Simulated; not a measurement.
# CuO (F-43m): notebook

Aim: see how the results for CuO move with the level of theory and the settings. Levels: r2SCAN+U, PBE. Tasks: band structure, single point, equation of state.

All numbers are computed with an electronic-structure code; they aren't measurements. Logs are shortened: lines on timing, memory, paths and dates and some standing lists are left out, and cuts for length are marked.

### Step 1. Starting point

Symmetry: F-43m, No. 216, cubic system. The conventional cell has a = 4.655 Å, b = 4.655 Å, c = 4.655 Å, α = 90.00°, β = 90.00°, γ = 90.00°. Cu (site symmetry -43m) has 4 O at 2.02 Å as nearest neighbours. Around O (site symmetry -43m) lie 4 Cu at 2.02 Å.

Measurements of this composition are mostly on another form, of space group No. 15.

### Step 2. Band structure, r2SCAN+U

Contents of input.yaml:

```yaml
crystal:
  lattice:
    - [0.0, 2.32725273, 2.32725273]
    - [2.32725273, 0.0, 2.32725273]
    - [2.32725273, 2.32725273, 0.0]
  atoms:
    - { symbol: Cu, position: [0.0, 0.0, 0.0] }
    - { symbol: O, position: [0.25, 0.25, 0.25] }
hamiltonian:
  xc: r2scan
  pseudopotentials: { kind: paw }
  hubbard: { sites: [{ species: Cu, l: d, u_eff: 4.5 }] }
kpoints:
  mp_grid: { grid: [10, 10, 10] }
  band_path:
    path:
      - [[0.0, 0.0, 0.0], [0.5, 0.0, 0.5], [0.5, 0.25, 0.75], [0.375, 0.375, 0.75], [0.0, 0.0, 0.0], [0.5, 0.5, 0.5], [0.625, 0.25, 0.625], [0.5, 0.25, 0.75], [0.5, 0.5, 0.5], [0.375, 0.375, 0.75]]
      - [[0.625, 0.25, 0.625], [0.5, 0.0, 0.5]]
    npoints: 14
scf:
  occupations: { method: fermi_dirac, width: 0.05 }
  n_extra_bands: 6
output:
  forces: true
  stress: true
  eigenvalues: true
  fatbands: false
```

Potentials or basis: built-in PAW.

Started as:

```bash
$ dft run input.yaml --threads 2 --pin off --max-ram 5632MiB --backend cpu --events-out ev --progress --plain --runs-dir out
```

Log:

```text
Warning: RAYON_NUM_THREADS=2 ignored (pool sized by the plan → 2); use --threads N
Cu: projections on atomic orbitals take those of the free atom [Ne] 3s2 3p6 3d10 4s1, of charge +0.00 (hamiltonian.pseudopotentials.projection_atoms); the dataset's partial waves leave at most 2.0e-6 of an orbital's norm unspanned inside its sphere
O: projections on atomic orbitals take those of the free atom [He] 2s2 2p4, of charge +0.00 (hamiltonian.pseudopotentials.projection_atoms); the dataset's partial waves leave at most 1.9e-8 of an orbital's norm unspanned inside its sphere
scf.n_extra_bands = 6 over 13 filled bands (N_el = 25.0): the run solves 19 bands
Engine: dft, aarch64-unknown-linux-gnu
Pseudopotentials: kind: paw
Pseudopotential: Cu, paw, valence charge 19, recommended cutoff 500 eV (meta_gga), Cu.paw
Pseudopotential: O, paw, valence charge 6, recommended cutoff 500 eV (meta_gga), O.paw
Functional definition: r2SCAN
  parameter k0 = 0.174
  parameter k1 = 0.065
  parameter a1 = 4.9479
  exchange = r2scan_x(k0 = k0, k1 = k1, a1 = a1)
  correlation = r2scan_c
Crystal: 2 atoms, lattice volume = 25.209 Å³
Basis set: ecut = 500 eV, 645 PW (Γ), exchange–correlation on 100×100×100 points (64 copies of the dense FFT grid, shifted against one another)
Bands: 19, of which v1, the nominal top of the filled ones, is band 13 counted from 1 (12 counted from 0)
Symmetry: 24 space group operations
Space group: F-43m (ITA 216), of the structure as read, at distance tolerance 2.9e-5 Å
k-points: 47 of 1000 (time reversal used)
Non-local potential: Cu, projectors of the file, l = 0: 3, l = 1: 2, l = 2: 3, l = 3: 1
Non-local potential: O, projectors of the file, l = 0: 2, l = 1: 2, l = 2: 1
PAW form: soft (Blöchl's): semilocal exchange-correlation on the pseudo side does not see the compensation charge
PAW frozen core: Cu, regenerated for the run's functional (the file was generated under x = pbe(κ = 0.804, μ = 0.2195149727645171), c = pbe(β = 0.06672455060314922))
PAW frozen core: O, regenerated for the run's functional (the file was generated under x = pbe(κ = 0.804, μ = 0.2195149727645171), c = pbe(β = 0.06672455060314922))
PAW one-centre angular grid: Cu, 590 points (default); XC on 160 Gauss nodes
PAW one-centre angular grid: O, 302 points (default); XC on 160 Gauss nodes
Initial density: superposition of atomic densities (chi_scale 0.1, normalization cell, long waves kept (reshape's long-wave potential 0.00 eV rms))
Initial wavefunctions: pseudopotential atomic-orbital guess
Functional: x = r2scan, c = r2scan; τ floored in thin density (d = 2e-4 eV/Å³)
SCF iter   1: F=—  HF=-7197.138754 eV  |F-HF|=—  |Δ(HF+E_count)|=         —  Δρ=1.02e-1  dr2=1.83e0  dr2_τ=5.00e-3  ethr=3.10e-3  ⟨swp⟩=6.0  Hψ=3900  notcnv=0  defer=1
preconditioner: auto → LDOS  [metal: Δε(μ)=0.015 eV  Ē_g=18.662 eV  σ=0.050 eV  W_gap=0.08  n_scr=14 (ndim 8)  ℏωp=30.5 eV  f_vac=0.043  D(μ)=2.27/eV (n_scr^D=26)  β→1.0]
SCF iter   2: F=—  HF=-7198.226417 eV  |F-HF|=—  |Δ(HF+E_count)|=    1.09e0  Δρ=1.96e-1  dr2=4.89e0  dr2_τ=1.02e-1  ethr=3.10e-3  ⟨swp⟩=3.0  Hψ=2294  notcnv=0  defer=69  recentre
SCF iter   3: F=—  HF=-7196.969694 eV  |F-HF|=—  |Δ(HF+E_count)|=    1.26e0  Δρ=3.97e-2  dr2=2.36e-1  dr2_τ=1.82e-2  ethr=3.10e-3  ⟨swp⟩=2.6  Hψ=2157  notcnv=0  defer=68
SCF iter   4: F=—  HF=-7197.005679 eV  |F-HF|=—  |Δ(HF+E_count)|=   3.60e-2  Δρ=2.27e-2  dr2=5.27e-2  dr2_τ=6.93e-3  ethr=9.43e-4  ⟨swp⟩=2.0  Hψ=1507  notcnv=0  defer=70
SCF iter   5: F=—  HF=-7197.010851 eV  |F-HF|=—  |Δ(HF+E_count)|=   5.17e-3  Δρ=9.70e-3  dr2=7.33e-3  dr2_τ=2.23e-3  ethr=2.11e-4  ⟨swp⟩=3.0  Hψ=1371  notcnv=0  defer=70
SCF iter   6: F=—  HF=-7197.012489 eV  |F-HF|=—  |Δ(HF+E_count)|=   1.64e-3  Δρ=4.78e-3  dr2=1.67e-3  dr2_τ=5.57e-4  ethr=2.93e-5  ⟨swp⟩=2.2  Hψ=1362  notcnv=0  defer=70
SCF iter   7: F=—  HF=-7197.013623 eV  |F-HF|=—  |Δ(HF+E_count)|=   1.13e-3  Δρ=1.15e-3  dr2=1.80e-4  dr2_τ=2.60e-5  ethr=6.68e-6  ⟨swp⟩=2.0  Hψ=1239  notcnv=0  defer=70
SCF iter   8: F=—  HF=-7197.013690 eV  |F-HF|=—  |Δ(HF+E_count)|=   6.71e-5  Δρ=6.64e-4  dr2=7.12e-5  dr2_τ=6.24e-6  ethr=7.21e-7  ⟨swp⟩=1.0  Hψ=823  notcnv=0  defer=70
SCF iter   9: F=—  HF=-7197.013695 eV  |F-HF|=—  |Δ(HF+E_count)|=   5.56e-6  Δρ=2.03e-4  dr2=6.41e-6  dr2_τ=7.27e-7  ethr=2.85e-7  ⟨swp⟩=1.0  Hψ=823  notcnv=0  defer=70
SCF iter  10: F=—  HF=-7197.013695 eV  |F-HF|=—  |Δ(HF+E_count)|=   1.19e-7  Δρ=6.99e-5  dr2=2.71e-7  dr2_τ=1.70e-7  ethr=2.56e-8  ⟨swp⟩=1.0  Hψ=823  notcnv=0  defer=70
SCF iter  11: F=-7197.013696 eV  HF=-7197.013696 eV  |F-HF|=5.53e-8  |Δ(HF+E_count)|=   4.93e-7  Δρ=2.18e-5  dr2=1.55e-8  dr2_τ=1.68e-8  ethr=4.00e-10  ⟨swp⟩=8.9  Hψ=4076  notcnv=0
SCF 1 converged in 11 iterations: F = -7197.013696 eV  dr2 = 1.55e-8
NSCF: frozen V_eff on 142 k-points
SCF converged after 11 iterations
Free energy (F): -7197.013696 eV
Harris-Foulkes:  -7197.013696 eV  (|F-HF|=5.53e-8)
Internal energy: -7196.992539 eV  (E = F + TS)
E sigma→0 (E₀):  -7197.003118 eV
Entropy (-TS):   -0.021156 eV (-10.578 meV/atom)
Fermi energy:    7.226899 eV
--- Per-component energies (eV) ---
  E_band       = -547.881006
  E_kinetic    = 468.813884
  E_local      = -5343.948570  (includes V_loc(G=0)·N_el)
  E_nonlocal   = 451.143089
  E_hartree    = 2320.882814
  E_xc         = -153.404059
  E_vxc        = -224.461442  (∫ρ·V_xc dr)
  E_hubbard    = 0.979525  (on-site DFT+U / exact-exchange correction)
  E_vhub       = -19.492363  (the Hubbard potential's part of the band-sum identity)
  E_paw        = -1842.737463  (= ΣΔE_a)
  E_vpaw       = -536.858990  (= ΣTr[D̂ρ^β])
  E_aug_tail   = 0.001206  (compensation charges beyond the density's cutoff)
  E_vtau       = 15.160190  (kinetic-family band-sum trace: ∫τ·v_τ [+ j·A + Jᵃ·Aᵃ] dr)
  E_ewald      = -3098.389916
  E_core_change = -0.333049  (= ΣΔE_core)
  E_smearing   = -0.021156  (= −TS)
  E_closure    = 0.000000  (closes the sum)
  Σ components = -7197.013696   (vs F -7197.013696, Δ=0.00e0)
--- Forces (eV/Å), atoms counted from 1 ---
  atom   1  Cu     0.00000000    -0.00000000    -0.00000000
  atom   2  O      0.00000000    -0.00000000    -0.00000000
  max |Σ_I F_I| component: 9.48e-17 eV/Å
--- Stress (GPa, compression-positive) ---
      -12.546734      -0.000000       0.000000
       -0.000000     -12.546734       0.000000
        0.000000       0.000000     -12.546734
  P = ⅓ Tr σ = -12.5467 GPa (-125.467 kbar)
--- Band table (eV; the first three rows and the last of 47) ---
  k-point 0: bands = ["-107.0365", "-62.8794", "-62.8794", "-62.8794", "-11.6236", "2.5782", "2.5782", "2.5782", "4.4612", "4.4612", "8.0398", "8.0398", "8.0398", "9.2071", "22.6457", "22.6457", "22.6457", "28.6923", "29.0645"]
  k-point 1: bands = ["-107.0365", "-62.8798", "-62.8794", "-62.8794", "-11.5819", "2.4991", "2.6105", "2.6105", "4.4567", "4.4567", "7.6095", "7.9742", "7.9742", "9.7849", "21.7053", "22.7211", "22.7211", "27.7695", "28.3356"]
  k-point 2: bands = ["-107.0365", "-62.8809", "-62.8796", "-62.8796", "-11.4726", "2.3432", "2.6891", "2.6891", "4.4615", "4.4615", "6.8653", "7.7941", "7.7941", "10.9110", "19.9304", "22.7886", "22.7886", "26.8253", "27.7623"]
  k-point 46: bands = ["-107.0362", "-62.8831", "-62.8821", "-62.8812", "-11.0511", "2.1857", "3.1096", "3.5974", "4.6493", "4.9376", "5.0140", "5.4639", "6.4465", "15.7064", "17.8224", "19.2410", "20.2841", "25.9571", "30.2088"]
Occupation matrices written to <dir>
```

bands.tsv:

```text
# k_distance	band_0	band_1	band_2	band_3	band_4	band_5	band_6	band_7	band_8	band_9	band_10	band_11	band_12	band_13	band_14	band_15	band_16	band_17	band_18
[... 159 lines left out ...]
8.597188	-114.263362	-70.110755	-70.108093	-70.108058	-18.266866	-5.476738	-3.689997	-3.681344	-2.562513	-2.549355	-1.728854	-1.215275	-1.207397	7.039688	10.688404	12.499944	15.640579	15.647736	22.568489
8.631278	-114.263367	-70.110765	-70.108072	-70.108064	-18.266621	-5.483415	-3.684426	-3.682248	-2.562386	-2.552484	-1.706697	-1.217508	-1.215624	7.015338	10.690509	12.516805	15.645360	15.646982	22.517820
8.665369	-114.263369	-70.110768	-70.108065	-70.108065	-18.266539	-5.485648	-3.682553	-3.682553	-2.562351	-2.553573	-1.699085	-1.218376	-1.218376	7.007171	10.691183	12.522355	15.646967	15.646967	22.500776
```

Run time: 6.3 s. Hardware: 2 threads of Arm Neoverse V1, shared host; peak memory 0.36 GiB.

Results:

```yaml
Free_energy: -7197.0137 eV
Pressure: -12.5 GPa
Band_gap_on_the_k_mesh: none (metal or under the smearing width)
```

Levels at the corners of the path, in eV from the Fermi level:
```tsv
point	band 11	band 12	band 13	band 14	band 15	band 16
Γ	0.81	0.81	0.81	1.98	15.42	15.42
X	-1.70	-1.22	-1.22	7.01	10.69	12.52
W	-2.22	-1.86	-0.75	8.71	10.59	11.98
K	-2.00	-1.30	-0.76	8.26	10.21	11.53
Γ	0.81	0.81	0.81	1.98	15.42	15.42
L	-2.14	0.01	0.01	7.10	8.80	15.00
U	-2.00	-1.30	-0.76	8.26	10.21	11.53
W	-2.22	-1.86	-0.75	8.71	10.59	11.98
L	-2.14	0.01	0.01	7.10	8.80	15.00
K	-2.00	-1.30	-0.76	8.26	10.21	11.53
U	-2.00	-1.30	-0.76	8.26	10.21	11.53
X	-1.70	-1.22	-1.22	7.01	10.69	12.52
```

Eigenvalues of the final occupation matrices:
```csv
site,spin,trace,eigenvalues
site 1,1,4.77,0.93 0.93 0.93 0.99 0.99
```

Caveat: an odd number of electrons without spin polarisation forces a metal; a magnetic or distorted state may lie lower; the run has no spin polarisation; U without spin polarisation on a metal has little footing; the PAW data sets come from PBE, with cores solved anew for the run's functional, which leaves a small shift of forces and pressure.

### Step 3. Single point, PBE, 11.85 Å³/atom (volume scaled by 0.94)

Contents of input.yaml:

```yaml
crystal:
  lattice:
    - [0.0, 2.2797444458, 2.2797444458]
    - [2.2797444458, 0.0, 2.2797444458]
    - [2.2797444458, 2.2797444458, 0.0]
  atoms:
    - { symbol: Cu, position: [0.0, 0.0, 0.0] }
    - { symbol: O, position: [0.25, 0.25, 0.25] }
hamiltonian:
  xc: pbe
  pseudopotentials: { kind: paw, source: jth }
kpoints:
  mp_grid: { grid: [10, 10, 10] }
scf:
  occupations: { method: fermi_dirac, width: 0.05 }
output:
  forces: true
  stress: true
  eigenvalues: true
```

Potentials or basis: JTH PAW.

Started as:

```bash
$ dft run input.yaml --threads 2 --pin off --max-ram 5632MiB --backend cpu --events-out ev --progress --plain --runs-dir out
```

It took 4.4 s on 2 threads of Arm Neoverse V1, shared host; peak memory 0.41 GiB.

It converged, with:

- Free energy: -7190.2478 eV
- Pressure: -2.9 GPa
- Band gap on the k mesh: none (metal or under the smearing width)

Caveat: an odd number of electrons without spin polarisation forces a metal; a magnetic or distorted state may lie lower; the run has no spin polarisation; semilocal functionals often make such compounds metallic where correlation or magnetic order opens a gap, which also shifts bond lengths.

### Step 4. Single point, PBE, 12.10 Å³/atom (volume scaled by 0.96)

input.yaml, as its differences from that of step 3:

```diff
@@ -2,5 +2,5 @@
   lattice:
-    - [0.0, 2.2797444458, 2.2797444458]
-    - [2.2797444458, 0.0, 2.2797444458]
-    - [2.2797444458, 2.2797444458, 0.0]
+    - [0.0, 2.2957995131, 2.2957995131]
+    - [2.2957995131, 0.0, 2.2957995131]
+    - [2.2957995131, 2.2957995131, 0.0]
   atoms:
```

Started as:

```bash
$ dft run input.yaml --threads 2 --pin off --max-ram 5632MiB --backend cpu --events-out ev --progress --plain --runs-dir out
```

Run time: 5 s. Hardware: 2 threads of Arm Neoverse V1, shared host; peak memory 0.38 GiB.

Results (log left out):

| Property | Result |
| --- | --- |
| Free energy | -7190.2348 eV |
| Pressure | -5.3 GPa |
| Band gap on the k mesh | none (metal or under the smearing width) |

Caveat: an odd number of electrons without spin polarisation forces a metal; a magnetic or distorted state may lie lower; the run has no spin polarisation; semilocal functionals often make such compounds metallic where correlation or magnetic order opens a gap, which also shifts bond lengths.

### Step 5. Single point, PBE, 12.35 Å³/atom (volume scaled by 0.98)

input.yaml, as its differences from that of step 4:

```diff
@@ -2,5 +2,5 @@
   lattice:
-    - [0.0, 2.2957995131, 2.2957995131]
-    - [2.2957995131, 0.0, 2.2957995131]
-    - [2.2957995131, 2.2957995131, 0.0]
+    - [0.0, 2.3116331135, 2.3116331135]
+    - [2.3116331135, 0.0, 2.3116331135]
+    - [2.3116331135, 2.3116331135, 0.0]
   atoms:
```

Started as:

```bash
$ dft run input.yaml --threads 2 --pin off --max-ram 5632MiB --backend cpu --events-out ev --progress --plain --runs-dir out
```

It took 5.1 s on 2 threads of Arm Neoverse V1, shared host; peak memory 0.39 GiB.

The run converged. Its results:

```yaml
Free_energy: -7190.2144 eV
Pressure: -7.5 GPa
Band_gap_on_the_k_mesh: none (metal or under the smearing width)
```

Caveat: an odd number of electrons without spin polarisation forces a metal; a magnetic or distorted state may lie lower; the run has no spin polarisation; semilocal functionals often make such compounds metallic where correlation or magnetic order opens a gap, which also shifts bond lengths.

### Step 6. Single point, PBE, 12.60 Å³/atom

input.yaml, as its differences from that of step 5:

```diff
@@ -2,5 +2,5 @@
   lattice:
-    - [0.0, 2.3116331135, 2.3116331135]
-    - [2.3116331135, 0.0, 2.3116331135]
-    - [2.3116331135, 2.3116331135, 0.0]
+    - [0.0, 2.32725273, 2.32725273]
+    - [2.32725273, 0.0, 2.32725273]
+    - [2.32725273, 2.32725273, 0.0]
   atoms:
```

Potentials or basis: JTH PAW.

Started as:

```bash
$ dft run input.yaml --threads 2 --pin off --max-ram 5632MiB --backend cpu --events-out ev --progress --plain --runs-dir out
```

It took 5.1 s on 2 threads of Arm Neoverse V1, shared host; peak memory 0.41 GiB.

The run converged. Its results:

- Free energy: -7190.1876 eV
- Pressure: -9.5 GPa
- Band gap on the k mesh: none (metal or under the smearing width)

Caveat: an odd number of electrons without spin polarisation forces a metal; a magnetic or distorted state may lie lower; the run has no spin polarisation; semilocal functionals often make such compounds metallic where correlation or magnetic order opens a gap, which also shifts bond lengths.

### Step 7. Single point, PBE, 12.86 Å³/atom (volume scaled by 1.02)

input.yaml, as its differences from that of step 6:

```diff
@@ -2,5 +2,5 @@
   lattice:
-    - [0.0, 2.32725273, 2.32725273]
-    - [2.32725273, 0.0, 2.32725273]
-    - [2.32725273, 2.32725273, 0.0]
+    - [0.0, 2.3426654489, 2.3426654489]
+    - [2.3426654489, 0.0, 2.3426654489]
+    - [2.3426654489, 2.3426654489, 0.0]
   atoms:
```

Started as:

```bash
$ dft run input.yaml --threads 2 --pin off --max-ram 5632MiB --backend cpu --events-out ev --progress --plain --runs-dir out
```

Run time: 4.4 s. Hardware: 2 threads of Arm Neoverse V1, shared host; peak memory 0.43 GiB.

Results (log left out):

* Free energy: -7190.1551 eV
* Pressure: -11.2 GPa
* Band gap on the k mesh: none (metal or under the smearing width)

Caveat: an odd number of electrons without spin polarisation forces a metal; a magnetic or distorted state may lie lower; the run has no spin polarisation; semilocal functionals often make such compounds metallic where correlation or magnetic order opens a gap, which also shifts bond lengths.

### Step 8. Single point, PBE, 13.11 Å³/atom (volume scaled by 1.04)

input.yaml, as its differences from that of step 7:

```diff
@@ -2,5 +2,5 @@
   lattice:
-    - [0.0, 2.3426654489, 2.3426654489]
-    - [2.3426654489, 0.0, 2.3426654489]
-    - [2.3426654489, 2.3426654489, 0.0]
+    - [0.0, 2.3578779885, 2.3578779885]
+    - [2.3578779885, 0.0, 2.3578779885]
+    - [2.3578779885, 2.3578779885, 0.0]
   atoms:
```

Started as:

```bash
$ dft run input.yaml --threads 2 --pin off --max-ram 5632MiB --backend cpu --events-out ev --progress --plain --runs-dir out
```

Run time: 4.5 s. Hardware: 2 threads of Arm Neoverse V1, shared host; peak memory 0.44 GiB.

The run converged. Its results:

```yaml
Free_energy: -7190.1175 eV
Pressure: -12.7 GPa
Band_gap_on_the_k_mesh: none (metal or under the smearing width)
```

Caveat: an odd number of electrons without spin polarisation forces a metal; a magnetic or distorted state may lie lower; the run has no spin polarisation; semilocal functionals often make such compounds metallic where correlation or magnetic order opens a gap, which also shifts bond lengths.

### Step 9. Single point, PBE, 13.36 Å³/atom (volume scaled by 1.06)

input.yaml, as its differences from that of step 8:

```diff
@@ -2,5 +2,5 @@
   lattice:
-    - [0.0, 2.3578779885, 2.3578779885]
-    - [2.3578779885, 0.0, 2.3578779885]
-    - [2.3578779885, 2.3578779885, 0.0]
+    - [0.0, 2.3728967245, 2.3728967245]
+    - [2.3728967245, 0.0, 2.3728967245]
+    - [2.3728967245, 2.3728967245, 0.0]
   atoms:
```

Potentials or basis: JTH PAW.

Started as:

```bash
$ dft run input.yaml --threads 2 --pin off --max-ram 5632MiB --backend cpu --events-out ev --progress --plain --runs-dir out
```

It took 4.6 s on 2 threads of Arm Neoverse V1, shared host; peak memory 0.44 GiB.

It converged, with:

```
Free energy            : -7190.0755 eV
Pressure               : -14.0 GPa
Band gap on the k mesh : none (metal or under the smearing width)
```

Caveat: an odd number of electrons without spin polarisation forces a metal; a magnetic or distorted state may lie lower; the run has no spin polarisation; semilocal functionals often make such compounds metallic where correlation or magnetic order opens a gap, which also shifts bond lengths.

### Step 10. Equation of state, PBE

No new run: the results of the series are fitted here.

Results:

| Quantity | Value |
| --- | --- |
| Equilibrium volume | 11.59 Å³/atom (rough: see the caveat) |
| Bulk modulus | 138 GPa (rough) |

Energy against volume, from the lowest point:
| volume (Å³/atom) | energy (meV/atom) |
| --- | --- |
| 11.848 | 0.00 |
| 12.100 | 6.49 |
| 12.353 | 16.66 |
| 12.605 | 30.06 |
| 12.857 | 46.33 |
| 13.109 | 65.11 |
| 13.361 | 86.12 |

Caveat: the minimum lies near or beyond the end of the volumes run; the run has no spin polarisation.
